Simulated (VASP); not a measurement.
# NaYSe2 (I-III-VI2 or I-V-VI2 ordering on rocksalt lattice): one PBEsol single-point calculation in two programs

```yaml
crystal:
  lattice:
    - [2.06648, 1.19308, 6.92478]
    - [-2.06648, 1.19308, 6.92478]
    - [0.00000, -2.38616, 6.92478]
  atoms:
    - { symbol: Na, position: [0.00000, 0.00000, 0.00000] }
    - { symbol: Y, position: [0.50000, 0.50000, 0.50000] }
    - { symbol: Se, position: [0.24371, 0.24371, 0.24371] }
    - { symbol: Se, position: [0.75629, 0.75629, 0.75629] }
```

Each program uses its own PAW datasets. VASP's cell holds 30 valence electrons and the unnamed code's 52. The unnamed code's stress includes a Pulay correction; VASP's doesn't.

Cutoffs: 520 eV in VASP, 420 eV in the unnamed code. k meshes: 8×8×8 and 8×8×8.

|  | VASP | unnamed code |
| --- | --- | --- |
| gap between bands v and c | 1.77 eV | 1.78 eV |
| least direct gap | 2.71 eV | 2.72 eV |
| pressure | -1.4 GPa | -1.5 GPa |
| largest force | 0.15 eV/Å | 0.16 eV/Å |

Band v is the last that the valence electrons fill when counted band by band, and c is the next. Levels in eV from the top of v, the unnamed code:

| point | v−1 | v | c | c+1 |
| --- | --- | --- | --- | --- |
| Γ | 0.00 | 0.00 | 2.91 | 2.91 |
| L | -1.28 | -0.78 | 2.22 | 4.44 |
| B1 | -1.35 | -1.09 | 3.18 | 3.57 |
| B | -1.35 | -1.09 | 3.18 | 3.57 |
| Z | -0.12 | -0.12 | 2.94 | 2.94 |
| X | -1.39 | -1.13 | 3.20 | 3.78 |
| Q | -1.39 | -1.13 | 3.20 | 3.78 |
| F | -1.00 | -0.94 | 1.78 | 4.40 |

VASP:

| point | v−1 | v | c | c+1 |
| --- | --- | --- | --- | --- |
| Γ | 0.00 | 0.00 | 2.90 | 2.90 |
| L | -1.28 | -0.79 | 2.22 | 4.43 |
| B1 | -1.35 | -1.09 | 3.17 | 3.56 |
| B | -1.35 | -1.09 | 3.17 | 3.56 |
| Z | -0.12 | -0.12 | 2.94 | 2.94 |
| X | -1.39 | -1.13 | 3.19 | 3.77 |
| Q | -1.39 | -1.13 | 3.19 | 3.77 |
| F | -1.00 | -0.94 | 1.77 | 4.39 |

Forces (eV/Å), VASP:

| atom | Fx | Fy | Fz |
| --- | --- | --- | --- |
| Na | 0.000 | 0.000 | 0.000 |
| Y | 0.000 | 0.000 | 0.000 |
| Se | 0.000 | 0.000 | -0.155 |
| Se | 0.000 | 0.000 | 0.155 |

unnamed code:

```tsv
atom	Fx	Fy	Fz
Na	0.000	0.000	0.000
Y	0.000	0.000	0.000
Se	0.000	0.000	-0.157
Se	0.000	0.000	0.157
```

Run time: the PBEsol single point behind this (4 atoms in its input) took 5.9 min of wall time on one MPI rank of Intel Xeon Platinum 8488C. Command: `mpirun -np 1 vasp_std`. The host was shared, so the time is rough.
